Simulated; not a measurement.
An input:

```yaml
crystal:
  lattice:
    - [0.0, 2.0323520443, 2.0323520443]
    - [2.0323520443, 0.0, 2.0323520443]
    - [2.0323520443, 2.0323520443, 0.0]
  atoms:
    - { symbol: Al, position: [0.0, 0.0, 0.0] }
hamiltonian:
  xc: rpbe
  pseudopotentials:
    kind: paw_fr
    paw:
      Al: "pseudopotentials/Al.paw"
basis:
  ecutwfc: 420
  fft_grid_basis: typed
kpoints:
  mp_grid: { grid: [13, 13, 13], shift: [0, 0, 0] }
magnetization:
  noncollinear: true
  spin_orbit: true
scf:
  occupations: { method: fermi_dirac, width: 0.1 }
```

Terminal output

```
Engine: dft, aarch64-unknown-linux-gnu
Pseudopotentials: kind: paw_fr
Pseudopotential: Al, paw_fr, valence charge 3, recommended cutoff 420 eV (normal) 
Functional definition: RPBE
  parameter kappa = 0.804
  parameter beta = 0.06672455060314922
  exchange = rpbe_x(kappa = kappa, mu = beta*pi^2/3)
  correlation = pbe_c(beta = beta)
non-collinear run that drives no moment, with spin-orbit: no starting moment large enough to seed its density (crystal.atoms[].spin), no starting occupations that ask for one, no magnetisation constraint and no magnetic field, so the semilocal B_xc is pinned to zero
Crystal: 1 atoms, lattice volume = 16.789 Å³
Basis set: ecut = 420 eV, 331 PW (Γ)
Bands: 12, of which v1, the nominal top of the filled ones, is band 3 counted from 1 (2 counted from 0)
Symmetry: 48 space group operations + 48 with time reversal
Magnetic group: BNS 225.117 (UNI 1619), of the structure as read, at distance tolerance 2.6e-5 Å
k-points: 84 of 2197
Projection manifold: j_resolved (fully-relativistic pseudo-atomic orbitals)
Non-local potential: Al, projectors of the file, l = 0: 2, l = 1: 4, l = 2: 2
PAW form: soft (Blöchl's): semilocal exchange-correlation on the pseudo side does not see the compensation charge
PAW frozen core: Al, regenerated for the run's functional, and the local potential with it (the file was generated under x = pbe(κ = 0.804, μ = 0.2195149727645171), c = pbe(β = 0.06672455060314922))
PAW one-centre angular grid: Al, 110 points (default); XC on 64 Gauss nodes
Initial density: superposition of atomic densities (chi_scale 0.1, normalization cell)
Initial wavefunctions: pseudopotential atomic-orbital guess
Functional: x = rpbe, c = pbe(β = 0.06672455060314922)
SCF iter   1: F=—  HF=-540.472304 eV  |F-HF|=—  |Δ(HF+E_count)|=         —  Δρ=2.40e-2  dr2=1.04e-1  dr2_m=0.00e0 (ungated)  ethr=3.10e-3  |M|=0.00e0 ∫|m|=0.00e0 μB  |m|>n=0.0e0 m-floor=0.0e0 τ_xc=0.0e0  β_m=0.30  ⟨swp⟩=6.0  Hψ=4905  notcnv=0  defer=16
SCF iter   2: F=—  HF=-540.464441 eV  |F-HF|=—  |Δ(HF+E_count)|=   7.86e-3  Δρ=1.67e-2  dr2=5.01e-2  dr2_m=0.00e0 (ungated)  ethr=3.10e-3  |M|=0.00e0 ∫|m|=0.00e0 μB  |m|>n=0.0e0 m-floor=0.0e0 τ_xc=0.0e0  β_m=0.64  ⟨swp⟩=1.1  Hψ=860  notcnv=0  defer=80
SCF iter   3: F=—  HF=-540.447582 eV  |F-HF|=—  |Δ(HF+E_count)|=   1.69e-2  Δρ=3.08e-4  dr2=1.74e-5  dr2_m=0.00e0 (ungated)  ethr=1.67e-3  |M|=0.00e0 ∫|m|=0.00e0 μB  |m|>n=0.0e0 m-floor=0.0e0 τ_xc=0.0e0  β_m=0.69  ⟨swp⟩=1.6  Hψ=463  notcnv=0  defer=198
SCF iter   4: F=—  HF=-540.447568 eV  |F-HF|=—  |Δ(HF+E_count)|=   1.41e-5  Δρ=3.84e-5  dr2=1.12e-7  dr2_m=0.00e0 (ungated)  ethr=5.81e-7  |M|=0.00e0 ∫|m|=0.00e0 μB  |m|>n=0.0e0 m-floor=0.0e0 τ_xc=0.0e0  β_m=0.79  ⟨swp⟩=2.2  Hψ=501  notcnv=0  defer=238
SCF iter   5: F=-540.447568 eV  HF=-540.447568 eV  |F-HF|=1.14e-9  |Δ(HF+E_count)|=   5.01e-7  Δρ=4.20e-6  dr2=1.80e-9  dr2_m=0.00e0 (ungated)  ethr=3.33e-9  |M|=0.00e0 ∫|m|=0.00e0 μB  |m|>n=0.0e0 m-floor=0.0e0 τ_xc=0.0e0  ⟨swp⟩=2.0  Hψ=792  notcnv=0
SCF 1 converged in 5 iterations: F = -540.447568 eV  dr2 = 1.80e-9
SCF converged after 5 iterations
Magnetization: |M| = 0.0000 μB,  M = (+0.0000, +0.0000, +0.0000) μB
Absolute magnetization: 0.0000 μB (∫|m|)
  site 0: m = (+0.0000, +0.0000, +0.0000) μB, |m| = 0.0000 μB  (R = 1.19 Å)
Free energy (F): -540.447568 eV
Harris-Foulkes:  -540.447568 eV  (|F-HF|=1.14e-9)
Internal energy: -540.433090 eV  (E = F + TS)
E sigma→0 (E₀):  -540.440329 eV
Entropy (-TS):   -0.014477 eV (-14.477 meV/atom)
Fermi energy:    7.805732 eV
--- Per-component energies (eV) ---
  E_band       = 10.475166
  E_kinetic    = 22.523190
  E_local      = 9.923348  (includes V_loc(G=0)·N_el)
  E_nonlocal   = 9.901463
  E_hartree    = 0.105208
  E_xc         = -39.721704
  E_vxc        = -28.692721  (∫ρ·V_xc dr)
  E_paw        = -470.056713  (= ΣΔE_a)
  E_vpaw       = -3.390480  (= ΣTr[D̂ρ^β])
  E_aug_tail   = -0.000001  (compensation charges beyond the density's cutoff)
  E_ewald      = -73.090621
  E_core_change = -0.017260  (= ΣΔE_core)
  E_smearing   = -0.014477  (= −TS)
  E_closure    = 0.000000  (closes the sum)
  Σ components = -540.447568   (vs F -540.447568, Δ=0.00e0)
```

Timing: a run of the calculation behind this took 0.94 s of wall time on 4 threads (processor not recorded). The program was a development build.
